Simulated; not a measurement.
H started in the widest void in wurtzite ZnO, 97 atoms, charge +1

All numbers come from an electronic-structure code (PAW, plane waves, no spin–orbit coupling) at the single k point (¼, ¼, ¼) without its symmetry partners. The atoms were relaxed with PBEsol in a fixed cell; other functionals are single points on those atoms unless said otherwise. The valence top and gap of the host come from its small cell on a dense mesh, with the band extrema sought between the mesh points, lined up by the mean potential, PBEsol gap 0.70 eV, HSE06 gap 2.53 eV, r²SCAN gap 1.24 eV. The charge correction uses an assumed dielectric constant of 8.3.

Cell: a = 9.690 Å, b = 11.189 Å, c = 10.429 Å, α = 90.00°, β = 90.00°, γ = 90.00°.

Nearest atoms after relaxation, from the placed atom (for vacancies from the middle of the vacant sites): O at 0.99 Å, Zn at 2.13 Å, O at 2.15 Å, Zn at 2.18 Å, O at 2.24 Å, Zn at 2.26 Å, Zn at 2.64 Å, Zn at 2.73 Å.

Chemical potentials μ are those of reference phases of the elements at zero temperature by the same functional (the usual solids, diamond for C, grey Sn, and the molecules H2, N2, O2, F2, Cl2, Br2 and S8).

| functional | E(defect) − E(host) − Σ nμ + q·E_VBM (eV) | monopole (eV) | alignment (eV) | formation energy at E_F = VBM (eV) | moment (μB) | wall time, shared host |
| --- | --- | --- | --- | --- | --- | --- |
| PBEsol | -0.69 | 0.24 | -0.05 | -0.50 | 0 (no spin) | 43 s on NVIDIA H100 (relaxation) |

(1) Estimate the formation energy and moment that HSE06 gives on these atoms.

HSE06 one-electron levels near the gap (the ten most localised at most), from the host's valence top, not corrected for the charge's images:

```tsv
level (eV)	spin	filling	atoms sharing it	element of the atom with most weight
-0.29	both	2.00	69.8	spread
-0.11	both	2.00	68.0	spread
-0.03	both	2.00	67.3	spread
```

r²SCAN one-electron levels near the gap (the ten most localised at most), from the host's valence top, not corrected for the charge's images:

```tsv
level (eV)	spin	filling	atoms sharing it	element of the atom with most weight
-0.29	both	2.00	75.8	spread
-0.26	both	2.00	76.2	spread
-0.11	both	2.00	75.2	spread
-0.01	both	2.00	74.1	spread
```

All elements are taken at their own reference at once; growth conditions shift these energies, within the limits that competing phases set.

One k point and a cell of this size can leave errors of several tenths of an eV in such numbers.

Results:

(1) -1.45 eV at E_F = VBM (-1.65 eV before the monopole term 0.24 eV and the alignment -0.04 eV), moment 0 (no spin). r²SCAN gives -0.48 eV.
